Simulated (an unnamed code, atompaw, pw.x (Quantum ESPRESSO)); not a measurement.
## protactinium (Pa): does the PAW (atompaw) potential hold in the solid?

Pa (Z = 91), PAW, made with atompaw 4.2.0.5 (PBE, scalar-relativistic). Core [Xe] 4f14, reference 5d10 5f2 6s2 6p6 6d1 7s2 7p0. Waves: 6s (bound): rc 1.80 bohr; 7s (bound): rc 2.20 bohr; 6p (bound): rc 2.45 bohr; 7p (bound, empty): rc 3.00 bohr; 5d (bound): rc 1.70 bohr; 6d (bound): rc 3.00 bohr; 5f (bound): rc 3.00 bohr; 5f channel at 0.95 Ry: rc 3.00 bohr. Local part: bessel scheme, radius 1.95 bohr. Core correction: smooth core density matched at 2.10 bohr. Augmentation charge: besselshape compensation charge, radius 2.30 bohr; PAW radius 3.00 bohr; waves and projectors: custom polynom vanderbiltortho.

Crystal test: fcc Pa in pw.x 7.5, no spin, 12³ k-points, Fermi–Dirac smearing 0.01 Ry, cutoffs 120/900 Ry. The reference is all-electron LAPW (unnamed code) with the same functional, mesh and smearing; V0 and B0 come from Birch–Murnaghan fits to the pressures at five volumes. Errors are pseudo minus all-electron; Δ is the rms difference of the E(V) curves that follow from these fits, minima aligned, over ±6 % about the mean V0. Mesh and smearing are coarse, so the numbers serve the comparison and aren't converged zero-temperature values; the lattice is a test structure that the element need not adopt.

```
V (Å³/atom)  P all-electron (GPa)  P pseudo (GPa)
     23.947                  6.09            6.97
     24.577                  3.20            4.02
     25.207                  0.66            1.34
     25.837                 -1.58           -1.01
     26.467                 -3.55           -3.05
```

All-electron: a0 = 4.665 Å (V0 = 25.38 Å³/atom), B0 = 92.7 GPa.

Pseudopotential: mean pressure error (GPa): +0.69; a0 (Å): 4.676; a0 error (%): +0.23; B0 error (%): +1.6; Δ (meV/atom): 3.6.

Problem. At the middle volume, how do free energy and pressure move when the wave cutoff is lowered (ecutrho held at 900 Ry)?

Solution.

| cutoff (Ry) | shift of F (meV/atom) | shift of P (GPa) |
| --- | --- | --- |
| 54 | +189.5 | -7.05 |
| 72 | +44.5 | -0.03 |
| 96 | +3.6 | -0.14 |

Input at the middle volume:

```
&control
  calculation='scf', prefix='x', pseudo_dir='./', outdir='./tmp', tstress=.true., disk_io='none'
/
&system
  ibrav=0, nat=1, ntyp=1, ecutwfc=120, ecutrho=900, nbnd=20,
  occupations='smearing', smearing='fd', degauss=0.01
/
&electrons
  conv_thr=1e-09, mixing_beta=0.4, electron_maxstep=70
/
ATOMIC_SPECIES
Pa 1.0 Pa.UPF
CELL_PARAMETERS angstrom
  0.00000000 2.32718221 2.32718221
  2.32718221 0.00000000 2.32718221
  2.32718221 2.32718221 0.00000000
ATOMIC_POSITIONS crystal
Pa 0.0000 0.0000 0.0000
K_POINTS automatic
12 12 12 0 0 0
```

```bash
pw.x < Pa.scf.in > Pa.scf.out
```

Lines of the output:

```
Message from routine setup:
     using ibrav=0 with symmetry is DISCOURAGED, use correct ibrav instead
     lattice parameter (alat)  =       6.2193  a.u.
     unit-cell volume          =     170.1053 (a.u.)^3
     number of electrons       =        23.00
     number of Kohn-Sham states=           20
     kinetic-energy cutoff     =     120.0000  Ry
     charge density cutoff     =     900.0000  Ry
     scf convergence threshold =      1.0E-09
     Exchange-correlation= SLA PW PBX PBC
     number of k points=    72  Fermi-Dirac smearing, width (Ry)=  0.0100
     iteration #  1     ecut=   120.00 Ry     beta= 0.40
     total energy              =   -1273.61434974 Ry
     estimated scf accuracy    <       0.63154926 Ry
     iteration #  2     ecut=   120.00 Ry     beta= 0.40
     total energy              =   -1273.71898638 Ry
     estimated scf accuracy    <       0.00190339 Ry
     iteration #  3     ecut=   120.00 Ry     beta= 0.40
     total energy              =   -1273.72342512 Ry
     estimated scf accuracy    <       0.00222696 Ry
     iteration #  4     ecut=   120.00 Ry     beta= 0.40
     total energy              =   -1273.72369446 Ry
     estimated scf accuracy    <       0.00030868 Ry
     iteration #  5     ecut=   120.00 Ry     beta= 0.40
     total energy              =   -1273.72373373 Ry
     estimated scf accuracy    <       0.00010670 Ry
     iteration #  6     ecut=   120.00 Ry     beta= 0.40
     total energy              =   -1273.72372137 Ry
     estimated scf accuracy    <       0.00018943 Ry
     iteration #  7     ecut=   120.00 Ry     beta= 0.40
     total energy              =   -1273.72376513 Ry
     estimated scf accuracy    <       0.00001547 Ry
     iteration #  8     ecut=   120.00 Ry     beta= 0.40
     total energy              =   -1273.72376816 Ry
     estimated scf accuracy    <       0.00000003 Ry
     iteration #  9     ecut=   120.00 Ry     beta= 0.40
     total energy              =   -1273.72376828 Ry
     estimated scf accuracy    <       0.00000023 Ry
     iteration # 10     ecut=   120.00 Ry     beta= 0.40
     total energy              =   -1273.72376833 Ry
     estimated scf accuracy    <       0.00000010 Ry
     iteration # 11     ecut=   120.00 Ry     beta= 0.40
     total energy              =   -1273.72376834 Ry
     estimated scf accuracy    <          3.8E-09 Ry
     iteration # 12     ecut=   120.00 Ry     beta= 0.40
     the Fermi energy is    24.5407 ev
!    total energy              =   -1273.72376834 Ry
     estimated scf accuracy    <          3.8E-10 Ry
     smearing contrib. (-TS)   =      -0.00838147 Ry
     convergence has been achieved in  12 iterations
          total   stress  (Ry/bohr**3)                   (kbar)     P=       13.45
     Message from routine punch:
     Nothing written, as per user request (disk_io='none')
```

The run at the middle volume (72 k-points, 12 iterations) took about 2.3 min on one core of a shared host (Intel(R) Xeon(R) 6975P-C, 192 threads, 378 GiB, load 118).
